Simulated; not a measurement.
Level of theory: DFT PBE, scalar-relativistic, plane waves, PAW. All cells share a 420 eV cutoff and Γ-centred k meshes spaced at most about 0.3 Å⁻¹ (about 0.25 or finer for metals, 2π included). No spin polarisation.

Each guess is relaxed in cell and atoms at zero pressure, on a coarse mesh first where it starts far from rest and then on a converged one. The steps can't lower the symmetry of the start, but it can rise. Energies are static (0 K, no zero-point motion).

Two unrelaxed guesses for Ga₂SnSe₃:

A.

```xyz
6
Lattice="4.5925 0.0000 0.0000 -2.2962 3.9772 0.0000 0.0000 0.0000 7.9359" Properties=species:S:1:pos:R:3 pbc="T T T"
Ga    2.2963    1.3257    3.9679
Ga    0.0000    2.6515    0.0000
Sn    2.2963    1.3257    0.0000
Se    0.0000    0.0000    2.8284
Se    0.0000    0.0000    5.1074
Se    0.0000    0.0000    0.0000
```

B.

```xyz
6
Lattice="4.0983 0.0000 0.0000 0.0000 4.0983 0.0000 0.0000 0.0000 9.0290" Properties=species:S:1:pos:R:3 pbc="T T T"
Ga    0.0000    2.0492    6.6047
Ga    2.0492    0.0000    2.4243
Sn    0.0000    0.0000    0.0000
Se    0.0000    2.0492    3.4626
Se    2.0492    0.0000    5.5663
Se    2.0492    2.0492    0.0000
```

Task: Where do they end, and which end is lower?

Result: B ends lower, by 0.43 eV/atom. A: P-6m2 at 24.2 Å³/atom → P-6m2 at 32.4 Å³/atom; B: P-4m2 at 25.3 Å³/atom → P-4m2 at 25.8 Å³/atom. Counting Se atoms around Ga and Sn (those within 1.25 times the shortest such distance or 1.15 times the sum of covalent radii, 1.27 where that leaves under three; the shortest distance is added where it exceeds 1.18 times the sum of covalent radii; a slash parts the counts of unlike sites), the end of A has Ga 3 from 3.0 Å/6 from 3.2 Å, Sn 3 and the end of B has Ga 5, Sn 4. The end of A holds Se–Se pairs (shortest 2.38 Å); in the end of B the shortest Se–Se distance is 3.96 Å. End of A. Conventional cell: a = 5.144 Å, c = 8.490 Å. Ga on its first site is surrounded by 6 Se at 3.20 Å; around Sn lie 3 Ga at 2.97 Å and 3 Se at 2.97 Å; around Se on a site of symmetry 3m lie 1 Se at 2.38 Å, 1 Se at 3.05 Å and 3 Ga at 3.20 Å; 2 more sites not described. End of B. Conventional cell: a = 3.966 Å, c = 9.835 Å. Around Ga lie 1 Se at 2.63 Å and 4 Se at 2.83 Å; around Sn lie 4 Se at 2.80 Å; around Se on a site of symmetry 2mm lie 1 Ga at 2.63 Å and 4 Ga at 2.83 Å; 1 more site not described.

Ends held by symmetry can be saddle points. Neither end is the lowest form computed: that has space group P4mm (No. 99) and lies 119 meV/atom below the better end. No dispersion correction is applied, so the spacing and binding between layers, chains or molecules are poorly described (P-4m2, P-6m2), and this can change margins and order among such cells. Some candidate types were left out of the draw beforehand, so a known form may be missing.
